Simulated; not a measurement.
Kick test of a cell of SiPb2O4

It was reached by relaxing an invented guess, and it needn't be the stable form of this composition.

Theory: DFT PBE, scalar-relativistic, plane waves, PAW. Plane waves to 420 eV, a k mesh through Γ of 6×6×4 on the computed 14-atom cell and Gaussian smearing (0.02 eV); no spin polarisation.

The cell below (14 atoms, space group P-3m1 (No. 164)) is relaxed within its symmetry.

```yaml
crystal:
  lattice:
    - [5.73640, 0.00000, 0.00000]
    - [-2.86820, 4.96787, 0.00000]
    - [0.00000, 0.00000, 7.79514]
  atoms:
    - { symbol: Si, position: [0.33333, 0.66667, 0.80462] }
    - { symbol: Si, position: [0.66667, 0.33333, 0.19538] }
    - { symbol: Pb, position: [0.00000, 0.00000, 0.50000] }
    - { symbol: Pb, position: [0.33333, 0.66667, 0.28737] }
    - { symbol: Pb, position: [0.66667, 0.33333, 0.71263] }
    - { symbol: Pb, position: [0.00000, 0.00000, 0.00000] }
    - { symbol: O, position: [0.17624, 0.35248, 0.73591] }
    - { symbol: O, position: [0.17624, 0.82376, 0.73591] }
    - { symbol: O, position: [0.64752, 0.82376, 0.73591] }
    - { symbol: O, position: [0.33333, 0.66667, 0.01478] }
    - { symbol: O, position: [0.82376, 0.17624, 0.26409] }
    - { symbol: O, position: [0.35248, 0.17624, 0.26409] }
    - { symbol: O, position: [0.82376, 0.64752, 0.26409] }
    - { symbol: O, position: [0.66667, 0.33333, 0.98522] }
```

For the test it was strained at random (σ = 1.5 % a component), the atoms were moved at random (σ = 0.05 Å), and all was relaxed again on a coarse 3×3×2 mesh (in the run’s order of axes) with 0.10 eV smearing, with no symmetry imposed.

Spin–orbit coupling, which can matter for Pb, is left out.

**Question.** What happens?

**Answer.** It doesn't return. The energy falls by 42 meV/atom on that mesh, the volume changes by 2.1 %, and the end has space group P1 (No. 1) at a loose tolerance. Relaxed again on a 6×6×4 mesh with 0.02 eV smearing, the new structure lies 42 meV/atom below the first (mesh in the axes of the run's cell; the cell below is made exact in the group named). Space group P1 (No. 1), triclinic, a = 5.670 Å, b = 5.815 Å, c = 7.671 Å, α = 90.2°, β = 90.7°, γ = 116.2°. Si on its first site is surrounded by 4 O at 1.64–1.67 Å; around Si on its second site lie 4 O at 1.65–1.67 Å; Pb on its first site is surrounded by 4 O at 2.43–2.49 Å and 2 O at 2.87–2.93 Å; O on its first site has 1 Si at 1.64 Å and 2 Pb at 2.41–2.49 Å; 10 more sites not described.

```
CELL_PARAMETERS angstrom
5.66954 0.00000 0.00000
-2.56572 5.21889 0.00000
-0.09146 -0.07999 7.67015
ATOMIC_POSITIONS crystal
Si 0.65762 0.34793 0.20673
Si 0.35050 0.66599 0.79040
Pb 0.00500 0.01311 0.50278
Pb 0.64321 0.32219 0.73018
Pb 0.30674 0.62645 0.27539
Pb 0.02621 0.96803 0.00229
O 0.87707 0.27334 0.29913
O 0.77319 0.66586 0.21401
O 0.37541 0.24669 0.31479
O 0.57689 0.22212 0.01119
O 0.24031 0.37643 0.69693
O 0.67273 0.75937 0.79885
O 0.29077 0.87538 0.67711
O 0.20435 0.63713 0.98022
```

Wall times with 14 atoms in the input, where recorded: PBE single point, 3.4 s; PBE cell relaxation (3 runs), 78 s to 4.2 min each. They ran on one thread of Intel Xeon 6975P-C (Granite Rapids). Launch command: `dft run input.yaml --threads 1 --pin off --max-ram 2560MiB --backend cpu --events-out ev --progress --plain --runs-dir out`. This isn't a like-for-like benchmark. The hosts were shared with other jobs. The program was a development build.
